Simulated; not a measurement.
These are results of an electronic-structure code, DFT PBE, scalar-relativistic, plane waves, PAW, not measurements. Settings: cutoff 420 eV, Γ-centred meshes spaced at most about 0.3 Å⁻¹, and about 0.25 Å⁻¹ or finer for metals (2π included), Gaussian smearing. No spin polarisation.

Temperature and zero-point effects are left out.

Two forms of Ga₃S₂ were relaxed alike.

A.

```
CELL_PARAMETERS angstrom
6.29944 0.00000 0.00000
0.00000 6.29944 0.00000
0.00000 0.00000 6.29944
ATOMIC_POSITIONS crystal
Ga 0.00000 0.50000 0.50000
Ga 0.00000 0.50000 0.00000
Ga 0.50000 0.00000 0.50000
Ga 0.00000 0.00000 0.50000
Ga 0.50000 0.00000 0.00000
Ga 0.50000 0.50000 0.00000
S 0.25000 0.25000 0.25000
S 0.25000 0.75000 0.75000
S 0.75000 0.75000 0.25000
S 0.75000 0.25000 0.75000
```

B.

```
CELL_PARAMETERS angstrom
4.83771 0.00000 0.00000
-2.41885 4.18958 0.00000
0.00000 0.00000 5.00180
ATOMIC_POSITIONS crystal
Ga 0.33333 0.66667 0.50000
Ga 0.66667 0.33333 0.50000
Ga 0.00000 0.00000 0.50000
S 0.33333 0.66667 0.00000
S 0.66667 0.33333 0.00000
```

Question: Which is lower in energy, and by how much?

Answer: A is lower, by 235 meV/atom. A has space group Pn-3m (No. 224), 25.0 Å³/atom and no gap on its mesh; B has space group P6/mmm (No. 191), 20.3 Å³/atom and no gap. Counting S atoms around Ga (those within 1.25 times the shortest such distance or 1.15 times the sum of covalent radii, 1.27 where that leaves under three; the shortest distance is added where it exceeds 1.18 times the sum of covalent radii; a slash parts the counts of unlike sites), A has Ga 4 from 2.7 Å and B has Ga 2/12 from 3.7 Å. The lower one is the more open, so pressure narrows the difference. In A, Ga has 4 S at 2.73 Å and 4 Ga at 3.15 Å; S is surrounded by 6 Ga at 2.73 Å. In B, Ga on a site of symmetry -6m2 has 2 S at 2.50 Å and 6 Ga at 2.79 Å; around Ga on a site of symmetry 6/mmm lie 6 Ga at 2.79 Å; S has 2 Ga at 2.50 Å and 3 S at 2.79 Å. Both come from invented guesses. The lowest form computed isn't among them: it has space group P-6m2 (No. 187), 22.0 Å³/atom and lies 16 meV/atom below the best shown.

In P6/mmm an odd number of electrons in the primitive cell allows no gap without spin; a larger cell or a magnetic state could open one. Cells relaxed within their symmetry can be saddle points. Some structure types and database cells were kept out of the candidates from the start, so a known form may be missing.
